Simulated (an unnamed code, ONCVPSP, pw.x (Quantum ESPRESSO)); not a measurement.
# Si (Z = 14): does the ONCV potential hold in the solid?

- Element: Si (Z = 14)
- Generator: ONCVPSP 4.0.1.1 (patched build)
- Type: optimised norm-conserving Vanderbilt (ONCV)
- Functional: PBE
- Relativity: scalar-relativistic
- Frozen core: [Ne]
- Valence charge: 4
- Reference configuration: 3s2 3p0.5 (charge +1.5)
- Partial waves: 3s: rc 1.75 bohr, ncon 4, nbas 7, qcut 3.2 1/bohr, local; 3p: rc 1.85 bohr, ncon 4, nbas 7, qcut 5.4 1/bohr, 2 projectors, debl 0.8 Ha; d scattering state at 0.17 Ha: rc 1.90 bohr, ncon 4, nbas 8, qcut 5.1 1/bohr, 2 projectors, debl 1.9 Ha
- Local potential: the s channel
- Core correction: Teter function, fcfact 4.5, rcfact 1.8

In the d channel the program set the typed energies aside and used 0.050, 1.950 Ha.

Crystal test: diamond Si in pw.x 7.5, no spin, 8³ k-points, Fermi–Dirac smearing 0.01 Ry, cutoffs 85/340 Ry. The reference is all-electron LAPW (unnamed code) with the same functional, mesh and smearing; V0 and B0 come from Birch–Murnaghan fits to the pressures at five volumes. Errors are pseudo minus all-electron; Δ is the rms difference of the E(V) curves that follow from these fits, minima aligned, over ±6 % about the mean V0. Mesh and smearing are coarse, so the numbers serve the comparison and aren't converged zero-temperature values; the lattice is a test structure that the element need not adopt.

| V (Å³/atom) | P all-electron (GPa) | P pseudo (GPa) |
| --- | --- | --- |
| 19.440 | 5.01 | 8.21 |
| 19.951 | 2.31 | 5.31 |
| 20.463 | -0.05 | 2.76 |
| 20.975 | -2.12 | 0.52 |
| 21.486 | -3.93 | -1.45 |

All-electron: a0 = 5.469 Å (V0 = 20.45 Å³/atom), B0 = 88.5 GPa.

Pseudopotential: mean pressure error (GPa): +2.83; a0 (Å): 5.527; a0 error (%): +1.05; B0 error (%): -5.3; Δ (meV/atom): 12.3. This is a poor potential for the solid.

**Question.** At the middle volume, how do free energy and pressure move when the wave cutoff is lowered (ecutrho kept at four times it)?

**Answer.**

```
cutoff (Ry)  shift of F (meV/atom)  shift of P (GPa)
         38                  +38.3             -0.03
         51                  +30.9             -0.36
         68                   +6.7             -0.32
```

The run at the middle volume (29 k-points, 8 iterations) took about 21 s on one core of a shared host (Neoverse-V1, 32 threads, 124 GiB, load 29).
